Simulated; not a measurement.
A generator proposed this cell of Zr3F2.

```
Zr F
1.0
     3.36265    0.00000    0.00000
     0.00000    4.05886    0.00000
     0.00000    0.00000    6.47298
Zr F
3 2
Cartesian
  1.6813 0.0000 1.7744
  1.6813 0.0000 4.6985
  1.6813 2.0294 0.0000
  0.0000 0.0000 3.2365
  1.6813 0.0000 3.2365
```

Theory: DFT PBE, scalar-relativistic, plane waves, PAW. Plane waves to 420 eV, a k mesh through Γ of 6×4×4 on the computed 5-atom cell and Gaussian smearing (0.10 eV); no spin polarisation.

Formation energies are uncorrected and refer to the elements' standard structures at the same level (F₂ as a molecule).

Q: Estimate its pressure, forces and energy as it stands.

A: The pressure is 97.3 GPa (the mean over three directions, positive in compression), the largest force is 37.85 eV/Å, and the energy is +3.11 eV/atom against the elements. The shortest distance is 1.46 Å, so close that the PAW spheres overlap strongly and these values are rough.

Q: Is it a good guess?

A: A poor one: relaxing gains about 3.3 eV/atom (the start's value is from the coarse mesh, so the gain is rough) in 23 ionic steps and ends at −0.23 eV/atom on the finer mesh. The symmetry stays Pmmm (No. 47). The volume per atom grows by 58.1 %, from 17.7 to 27.9 Å³. The shortest distance goes from 1.46 Å (Zr–F) to 1.98 Å (Zr–F). Conventional cell: a = 4.233 Å, b = 4.679 Å, c = 7.053 Å. Around Zr on a site of symmetry mm2 lie 1 F at 1.98 Å, 2 Zr at 2.80 Å, 2 F at 2.90 Å and 1 Zr at 3.09 Å; Zr on a site of symmetry mmm has 4 Zr at 2.80 Å; F on its first site has 2 F at 2.12 Å (long contacts); 1 more site not described.

The last run used a 10×8×6 mesh (in the run's order of axes) for its 5-atom cell and Gaussian smearing of 0.10 eV. The cell is a metal run without spin; a magnetic state may lie lower. The relaxation can't lower the symmetry of the start, and the grade says only how near the guess is to its own end. Symmetry constrained the relaxation, so the result can be a saddle point. Another cell of Zr3F2 relaxed alike, in R32, lies 0.79 eV/atom lower, so this cell isn't the stable form at this level.

Wall times with 5 atoms in the input, where recorded: PBE single point (2 runs), 8 to 49 s each; PBE cell relaxation (3 runs), 2.6 to 6.4 min each. They ran on one thread of Intel Xeon Platinum 8259CL (Skylake/Cascade Lake). Launch command: `dft run input.yaml --threads 1 --pin off --max-ram 2560MiB --backend cpu --events-out ev --progress --plain --runs-dir out`. This isn't a like-for-like benchmark. The hosts were shared with other jobs. The program was a development build.
